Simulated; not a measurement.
**Relaxing palladium (simple cubic)**

Method: DFT, r2SCAN, plane waves (500 eV) with PAW, scalar-relativistic. (PAW data from PBE, frozen cores regenerated.)

k-point mesh 11×11×11, Fermi-Dirac smearing 0.05 eV, starting moments 0.50, -0.50 μB. Cell and atoms relax.

Starting structure:

```yaml
crystal:
  lattice:
    - [0.0, 2.5140960172, 2.5140960172]
    - [2.5140960172, 0.0, 2.5140960172]
    - [2.5140960172, 2.5140960172, 0.0]
  atoms:
    - { symbol: Pd, position: [0.0, 0.0, 0.0], spin: 0.5 }
    - { symbol: Pd, position: [0.5, 0.5, 0.5], spin: -0.5 }
hamiltonian:
  xc: r2scan
  pseudopotentials:
    kind: paw
    paw:
      Pd: "pseudopotentials/Pd.paw"
basis:
  ecutwfc: 500
  fft_grid_basis: typed
kpoints:
  mp_grid: { grid: [11, 11, 11], shift: [0, 0, 0] }
magnetization:
  spin_polarized: true
scf:
  occupations: { method: fermi_dirac, width: 0.05 }
relax:
  max_steps: 60
  f_tol: 0.01
  cell: {}
```

What cell does the relaxation end in?

Pm-3m with a = 2.588 Å; 17.32 Å³ per atom against 15.89 at the start (9.0 %).

How much energy does the relaxation gain?

59.9 meV per atom.

Path of the relaxation (the plane waves are chosen anew near the end, which can shift the energy a little):

| step | E − E(final) (meV/atom) | V (Å³/atom) | P (GPa) | max force (eV/Å) |
| --- | --- | --- | --- | --- |
| 0 | 59.86 | 15.891 | 14.67 | 0.000 |
| 1 | 6.35 | 17.690 | -2.74 | 0.000 |
| 2 | 2.71 | 17.380 | -0.49 | 0.000 |
| 3 | 2.52 | 17.314 | 0.02 | 0.000 |
| 4 | 0.00 | 17.314 | 0.08 | 0.000 |
| 5 | 0.02 | 17.324 | 0.00 | 0.000 |
| 6 | 0.00 | 17.324 | 0.00 | 0.000 |

Which magnetic state does it end in?

non-magnetic.

Cost: the r2SCAN relaxation behind this (2 atoms in its input) took 1.7 min on one thread of Intel Xeon Platinum 8259CL (Skylake/Cascade Lake). Command: `dft run input.yaml --threads 1 --pin off --max-ram 3584MiB --backend cpu --events-out ev --progress --plain --runs-dir out`. The host was shared with other jobs. The program was a development build.
